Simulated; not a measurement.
The calculation used DFT PBE, scalar-relativistic, plane waves, PAW. Cutoff 420 eV, Γ-centred meshes of about 0.25 Å⁻¹ or finer for metals and 0.3 Å⁻¹ for insulators (2π included), Gaussian smearing. These runs have no spin polarisation.

A search over trial structures of GeIrPt6 gave this relaxed cell.

```cif
data_structure
_symmetry_space_group_name_H-M 'Fm-3m'
_symmetry_Int_Tables_number 225
_cell_length_a 7.9111
_cell_length_b 7.9111
_cell_length_c 7.9111
_cell_angle_alpha 90.000
_cell_angle_beta 90.000
_cell_angle_gamma 90.000
_cell_volume 495.12
loop_
_atom_site_label
_atom_site_type_symbol
_atom_site_symmetry_multiplicity
_atom_site_Wyckoff_symbol
_atom_site_fract_x
_atom_site_fract_y
_atom_site_fract_z
_atom_site_occupancy
Ge1 Ge 4 a 0.00000 0.00000 0.00000 1
Ir1 Ir 4 b 0.50000 0.00000 0.00000 1
Pt1 Pt 24 d 0.00000 0.75000 0.75000 1
```

Question: Does it survive phonon and random-displacement tests?

Answer: As far as tested, yes. The phonons on a 2×2×2 q mesh of the computed 8-atom cell show no imaginary mode. (Phonon run: 8×8×8 k mesh, Gaussian smearing of 0.10 eV.) After random moves of the atoms it relaxes back. The optical modes at Γ run from 15 to 197 cm⁻¹. Around Ge lie 12 Pt at 2.80 Å; Ir has 12 Pt at 2.80 Å; Pt has 2 Ge at 2.80 Å, 2 Ir at 2.80 Å and 8 Pt at 2.80 Å.

These runs have no spin–orbit coupling, which can matter for Ir and Pt. Phonons of metals hang on the k mesh and the smearing.

Wall-clock times, where recorded: PBE cell relaxation (8 atoms), 74 s on one thread; PBE phonon run, 31 min on 3 threads. They ran on Arm Neoverse V1. Launch command of the longer: `dft run input.yaml --threads 3 --pin off --max-ram 7680MiB --backend cpu --events-out ev --progress --plain --runs-dir out`. Each time covers all that its run computed. The hosts were shared with other jobs. The program was a development build.
